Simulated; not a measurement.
Input

```yaml
crystal:
  lattice:
    - [0.0, 3.0521103947, 3.0521103947]
    - [3.0521103947, 0.0, 3.0521103947]
    - [3.0521103947, 3.0521103947, 0.0]
  atoms:
    - { symbol: Sr, position: [0.0, 0.0, 0.0] }
hamiltonian:
  xc: r2scan
  pseudopotentials:
    kind: paw
    paw:
      Sr: "pseudopotentials/Sr.paw"
basis:
  ecutwfc: 500
  fft_grid_basis: typed
kpoints:
  mp_grid: { grid: [15, 15, 15], shift: [0, 0, 0] }
magnetization:
  spin_polarized: false
scf:
  occupations: { method: fermi_dirac, width: 0.1 }
```

Output

```
Engine: dft, x86_64-unknown-linux-gnu
Pseudopotentials: kind: paw
Pseudopotential: Sr, paw, valence charge 10, recommended cutoff 500 eV (meta_gga) 
Functional definition: r2SCAN
  parameter k0 = 0.174
  parameter k1 = 0.065
  parameter a1 = 4.9479
  exchange = r2scan_x(k0 = k0, k1 = k1, a1 = a1)
  correlation = r2scan_c
Crystal: 1 atoms, lattice volume = 56.863 Å³
Basis set: ecut = 500 eV, 1459 PW (Γ), exchange–correlation on 128×128×128 points (64 copies of the dense FFT grid, shifted against one another)
Bands: 9, of which v1, the nominal top of the filled ones, is band 5 counted from 1 (4 counted from 0)
Symmetry: 48 space group operations
Space group: Fm-3m (ITA 225), of the structure as read, at distance tolerance 3.8e-5 Å
k-points: 120 of 3375
Non-local potential: Sr, projectors of the file, l = 0: 3, l = 1: 2, l = 2: 2
PAW form: soft (Blöchl's): semilocal exchange-correlation on the pseudo side does not see the compensation charge
PAW frozen core: Sr, regenerated for the run's functional (the file was generated under x = pbe(κ = 0.804, μ = 0.2195149727645171), c = pbe(β = 0.06672455060314922))
PAW one-centre angular grid: Sr, 302 points (default); XC on 160 Gauss nodes
Initial density: superposition of atomic densities (neutral atoms: chi_scale 0, normalization atom), corrected by the library's trained network
Initial wavefunctions: pseudopotential atomic-orbital guess
Functional: x = r2scan, c = r2scan; τ floored in thin density (d = 2e-4 eV/Å³)
SCF iter   1: F=—  HF=-3555.113618 eV  |F-HF|=—  |Δ(HF+E_count)|=         —  Δρ=2.55e-3  dr2=5.45e-3  dr2_τ=2.08e-3  ethr=1.77e-3  ⟨swp⟩=6.4  Hψ=9823  notcnv=0
SCF iter   2: F=—  HF=-3555.134804 eV  |F-HF|=—  |Δ(HF+E_count)|=   2.12e-2  Δρ=1.92e-3  dr2=2.87e-3  dr2_τ=8.44e-5  ethr=5.45e-5  ⟨swp⟩=2.1  Hψ=3016  notcnv=0
SCF iter   3: F=—  HF=-3555.135392 eV  |F-HF|=—  |Δ(HF+E_count)|=   5.88e-4  Δρ=5.06e-4  dr2=3.82e-4  dr2_τ=4.52e-5  ethr=2.87e-5  ⟨swp⟩=2.0  Hψ=1600  notcnv=0
SCF iter   4: F=—  HF=-3555.135285 eV  |F-HF|=—  |Δ(HF+E_count)|=   1.07e-4  Δρ=3.90e-4  dr2=2.62e-5  dr2_τ=4.80e-6  ethr=3.82e-6  ⟨swp⟩=2.5  Hψ=1665  notcnv=0
SCF iter   5: F=—  HF=-3555.135308 eV  |F-HF|=—  |Δ(HF+E_count)|=   2.32e-5  Δρ=1.56e-4  dr2=4.61e-6  dr2_τ=3.26e-6  ethr=2.62e-7  ⟨swp⟩=2.5  Hψ=1678  notcnv=0
SCF iter   6: F=—  HF=-3555.135315 eV  |F-HF|=—  |Δ(HF+E_count)|=   6.86e-6  Δρ=4.59e-5  dr2=4.15e-7  dr2_τ=4.08e-8  ethr=4.61e-8  ⟨swp⟩=2.9  Hψ=1691  notcnv=0
SCF iter   7: F=-3555.135315 eV  HF=-3555.135315 eV  |F-HF|=4.97e-9  |Δ(HF+E_count)|=   3.35e-7  Δρ=7.02e-6  dr2=9.04e-9  dr2_τ=1.02e-9  ethr=1.00e-9  ⟨swp⟩=2.8  Hψ=2277  notcnv=0
SCF 1 converged in 7 iterations: F = -3555.135315 eV  dr2 = 9.04e-9
SCF converged after 7 iterations
Free energy (F): -3555.135315 eV
Harris-Foulkes:  -3555.135315 eV  (|F-HF|=4.97e-9)
Internal energy: -3555.094269 eV  (E = F + TS)
E sigma→0 (E₀):  -3555.114792 eV
Entropy (-TS):   -0.041046 eV (-41.046 meV/atom)
Fermi energy:    4.838213 eV
--- Per-component energies (eV) ---
  E_band       = -146.003954
  E_kinetic    = 241.684136
  E_local      = -779.102667  (includes V_loc(G=0)·N_el)
  E_nonlocal   = 202.093783
  E_hartree    = 197.865418
  E_xc         = -160.994797
  E_vxc        = -174.043658  (∫ρ·V_xc dr)
  E_paw        = -2715.717562  (= ΣΔE_a)
  E_vpaw       = -41.692568  (= ΣTr[D̂ρ^β])
  E_aug_tail   = -0.000001  (compensation charges beyond the density's cutoff)
  E_vtau       = 9.327151  (kinetic-family band-sum trace: ∫τ·v_τ [+ j·A + Jᵃ·Aᵃ] dr)
  E_ewald      = -540.776544
  E_core_change = -0.146037  (= ΣΔE_core)
  E_smearing   = -0.041046  (= −TS)
  E_closure    = -0.000000  (closes the sum)
  Σ components = -3555.135315   (vs F -3555.135315, Δ=0.00e0)
```

The run behind this took 7.4 s (wall time) on one thread (processor not recorded). The program was a development build.
